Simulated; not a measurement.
# How far is this AlAs from the hull?

Level of theory: DFT PBE, scalar-relativistic, plane waves, PAW. Settings: cutoff 420 eV, Γ-centred meshes spaced at most about 0.3 Å⁻¹ (2π included), Gaussian smearing. No spin polarisation.

Formation energies are uncorrected and refer to the elements' standard structures at the same level.

Temperature and zero-point effects are left out. The reference form of As is held partly by dispersion forces, which this level lacks.

The competitors are the elements and 1 reference phase of this chemical system (from databases or known types: AlAs), relaxed at the same level; other known phases may be missing.

The candidate was reached from: 4-connected net, two elements alternating.

```xyz
8
Lattice="4.0457 0.0000 0.0000 -2.0228 3.5037 0.0000 0.0000 0.0000 13.2562" Properties=species:S:1:pos:R:3 pbc="T T T"
Al    0.0000    0.0000    1.2415
Al    0.0000    0.0000    7.8696
Al    0.0000    2.3358    4.5565
Al    2.0228    1.1679   11.1846
As    0.0000    0.0000    5.3904
As    0.0000    0.0000   12.0185
As    0.0000    2.3358    2.0678
As    2.0228    1.1679    8.6959
```

**Question.** Where does it stand against these competitors?

**Answer.** Too close to call. Its formation energy is -0.486 eV/atom. The lowest competing phase at this composition is this:

| phase | space group | source | share of atoms | ΔE_f (eV/atom) |
| --- | --- | --- | --- | --- |
| AlAs | F-43m (No. 216) | COD | 1.0000 | -0.487 |

The candidate lies level with this phase within the noise. The candidate matches no cell in the subsets of the Crystallography Open Database and the Materials Project at hand. Checks: no imaginary mode on a 2×2×1 q mesh.
